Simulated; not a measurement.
Start of a relaxation of ZnS2:

```yaml
crystal:
  lattice:
    - [4.42422, 0.00000, 0.00000]
    - [0.00000, 4.42422, 0.00000]
    - [0.00000, 0.00000, 3.68781]
  atoms:
    - { symbol: Zn, position: [0.50000, 0.50000, 0.50000] }
    - { symbol: S, position: [0.00000, 0.00000, 0.23994] }
    - { symbol: S, position: [0.00000, 0.00000, 0.76006] }
```

The calculation used DFT PBE, scalar-relativistic, plane waves, PAW. Cutoff 420 eV, Gaussian smearing, Γ-centred meshes. Cell and atoms relax first on a coarse mesh and then on a finer one. In between, the cell is made exact in the group found at 0.06 Å. In metals the finer mesh still leaves noise of several meV/atom or more. The steps can't lower the symmetry of their start. No spin polarisation.

A guess keeps its type if space group and coordination stay and the shape of the cell changes little (axis ratios within about 15 %, angles within 6°); the volume may change.

Q: Does this structure survive the relaxation?

A: It doesn't keep its type. The symmetry stays P4/mmm (No. 123). The volume per atom shrinks by 23.0 %, from 24.1 to 18.5 Å³. The shortest distance goes from 1.77 Å (S–S) to 2.10 Å (S–S). The ratio c/a of the conventional cell changes by a factor of 1.68. Counting neighbours within 15 % of an atom's shortest distance, the start has S 2, Zn 10 and the end S 1, Zn 8. In detail, at the end Zn is surrounded by 8 S at 2.76 Å; around S lie 1 S at 2.10 Å, 1 S at 2.68 Å and 4 Zn at 2.76 Å.

```yaml
crystal:
  lattice:
    - [3.41012, 0.00000, 0.00000]
    - [0.00000, 3.41012, 0.00000]
    - [0.00000, 0.00000, 4.78256]
  atoms:
    - { symbol: Zn, position: [0.50000, 0.50000, 0.50000] }
    - { symbol: S, position: [0.00000, 0.00000, 0.21971] }
    - { symbol: S, position: [0.00000, 0.00000, 0.78029] }
```

The last run used a 14×14×10 mesh (in the run's order of axes) for its 3-atom cell and Gaussian smearing of 0.10 eV. A structure relaxed within its symmetry needn't be a true minimum.

Wall-clock times with 3 atoms in the input, where recorded: PBE single point, 2.1 s; PBE cell relaxation (3 runs), 14 s to 1.9 min each. They ran on one thread of Arm Neoverse V1. Launch command: `dft run input.yaml --threads 1 --pin off --max-ram 2560MiB --backend cpu --events-out ev --progress --plain --runs-dir out`. This isn't a like-for-like benchmark. The hosts were shared with other jobs. The program was a development build.
